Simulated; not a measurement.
An ordered 4-atom cell of ZnSiP2 on the zincblende lattice (P-4m2), relaxed with r2SCAN, was run under altered settings. All numbers are computed, without spin polarisation but where a row says otherwise.

```yaml
crystal:
  lattice:
    - [3.72184, 0.00000, 0.00000]
    - [0.00000, 3.72184, 0.00000]
    - [0.00000, 0.00000, 5.44798]
  atoms:
    - { symbol: Zn, position: [0.00000, 0.00000, 0.00000] }
    - { symbol: P, position: [0.00000, 0.50000, 0.25772] }
    - { symbol: Si, position: [0.50000, 0.50000, 0.50000] }
    - { symbol: P, position: [0.50000, 0.00000, 0.74228] }
```

The base run's other keys:
```yaml
kpoints:
  mp_grid: { grid: [4, 4, 2] }
hamiltonian:
  xc: hse06
scf:
  occupations: { method: fixed }
  n_extra_bands: 5
```

It takes 16 iterations with 1459 plane waves at 420 eV and 12 k points, and leaves a mean stress of +0.94 GPa. The gap over this mesh is 1.477 eV.

Outcomes, with energy and stress as changes against the base:

| setting | outcome | ΔF (meV/atom) | Δ mean stress (GPa) | gap on the mesh (eV) | iterations |
| --- | --- | --- | --- | --- | --- |
| PBE hybrid, exx coeff 1.0, omega 0.2078 1/Å | converged | – | -2.7 | 3.925 | 27 |
| PBE hybrid, exx coeff 1.5, omega 0.1 1/Å | refused | – | – | – | – |
| scf.mixing.preconditioner: kerker | converged | 0.0 | 0.0 | 1.477 | 17 |

A dash marks a value that wasn't obtained or can't be compared. Stress is positive in compression. The base's mesh is coarse for a hybrid, so its own values aren't converged.

- PBE hybrid, exx coeff 1.0, omega 0.2078 1/Å. That is 100 % exact exchange, screened with ω = 0.2078 1/Å, against HSE06's 25 % screened at 0.208 1/Å. The mean stress moves by -2.7 GPa and the gap on the mesh by +2.448 eV (to 3.925). Totals of different functionals aren't comparable. The program warns that on this mesh the truncation of the exchange isn't bounded, so part of the change can be an error of the mesh.
- PBE hybrid, exx coeff 1.5, omega 0.1 1/Å. The input is refused before any iteration. Error: invalid value for `hamiltonian.xc.exx.coeff`: must be finite and in (0, 1]; got 1.5

Within 1 meV an atom, 0.1 GPa and 0.005 eV of the base stay: scf.mixing.preconditioner: kerker.

The program warns that its thresholds are loose for a hybrid's stress.

The meshes of the hybrids are coarse, so their gaps aren't converged to the digits shown.
